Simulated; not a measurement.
# Relaxing scandium (bcc)

All numbers below come from an electronic-structure code, DFT, revPBE, plane waves (420 eV) with PAW, scalar-relativistic. The PAW files were generated under PBE, with cores re-solved for the functional.

k-point mesh 12×12×12, Fermi-Dirac smearing 0.1 eV, no spin polarisation. Cell and atoms relax.

Starting structure:

```yaml
crystal:
  lattice:
    - [-1.84207, 1.84207, 1.84207]
    - [1.84207, -1.84207, 1.84207]
    - [1.84207, 1.84207, -1.84207]
  atoms:
    - { symbol: Sc, position: [0.00000, 0.00000, 0.00000] }
```

Problem. The pressure at the start is 1.4 GPa. By how much does the volume change?

Solution. From 25.00 to 25.67 Å³ per atom, 2.7 %. The final cell has a = 3.717 Å.

Problem. How much energy does the relaxation gain?

Solution. 2.8 meV per atom.

Path of the relaxation (the plane waves are chosen anew near the end, which can shift the energy a little):

```csv
step,E − E(final) (meV/atom),V (Å³/atom),P (GPa),max force (eV/Å)
0,2.84,25.002,1.38,0.000
1,0.16,25.739,-0.13,0.000
2,0.12,25.673,0.00,0.000
3,0.00,25.673,0.00,0.000
```

Timing: the revPBE relaxation behind this took 2.1 s on 2 threads of Arm Neoverse V2. The host was shared with other jobs. The program was a development build.
